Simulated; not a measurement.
Relaxed sheet of SnF2 (a trial structure of the 1H type):

```
Sn F
1.0
     3.62696    0.00000    0.00000
    -1.81348    3.14104    0.00000
     0.00000    0.00000   32.00000
Sn F
1 2
Direct
  0.00000 0.00000 0.50000
  0.33333 0.66667 0.53987
  0.33333 0.66667 0.46013
```

Computed with an electronic-structure code, DFT PBE+D3(BJ), scalar-relativistic, plane waves, PAW. Settings: cutoff 420 eV, Γ-centred mesh 9×9×1 on the computed 3-atom cell, Gaussian smearing of 0.02 eV; no spin polarisation. No periodic images along c.

Atoms relax at each strain; stress is positive in compression. Unstrained: gap 2.51 eV, thickness 2.552 Å.

The stress doesn't run one way along the series: the sheet changes branch or passes its greatest strength.

(1) How does it respond to strain along x (y held) of -2, +2, +5 %?

A strained cell lies lower than the unstrained one, so the relaxed cell is only a local minimum.

An odd mesh misses points on the zone edge, so a gap read on it can be too wide.

## Answers

(1)
```tsv
strain (%)	ΔE (meV/cell)	σxx (N/m)	σyy (N/m)	gap	thickness (Å)
-2	1.9	0.35	0.95	2.30 eV	2.580
+2	-15.7	1.14	-0.33	2.12 eV	2.595
+5	-39.0	1.03	-0.48	2.24 eV	2.603
```

Wall time of the runs with 3 atoms in the input, where recorded: PBE+D3(BJ) cell relaxation, 40 s; PBE+D3(BJ) relaxation (3 runs), 99 s to 2.2 min each. They ran on one thread (processor not recorded). Each time covers all that its run computed. The program was a development build.
